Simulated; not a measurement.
**Is this LiPt structure a true minimum?**

Method: DFT PBE, scalar-relativistic, plane waves, PAW. Plane waves to 420 eV, a k mesh through Γ of 24×24×24 on the computed 2-atom cell and Gaussian smearing (0.10 eV); no spin polarisation.

The cell below (2 atoms, R-3m (No. 166)) is relaxed within its symmetry. It is a trial structure, and others of LiPt can lie lower.

```
Li Pt
1.0
     1.37948    0.79644    4.23223
    -1.37948    0.79644    4.23223
     0.00000   -1.59289    4.23223
Li Pt
1 1
Direct
  0.00000 0.00000 0.00000
  0.50000 0.50000 0.50000
```

For the test a repeat of it with 8 atoms was strained at random by about 1.5 %, the atoms were moved at random (σ = 0.05 Å), and all was relaxed without symmetry on a coarse k mesh with 0.1 eV smearing.

For metals, differences of a few meV/atom aren't resolved. Spin–orbit coupling is left out.

(1) Is the structure stable against such a distortion?

## Answers

(1) It returns to R-3m (No. 166), within 1 meV/atom of the start's energy. No instability shows in this cell, though one random start can't exclude a very soft mode.

Cost: 3 runs of about 7.1 core-minutes in all, on Arm Neoverse V2 (shared hosts).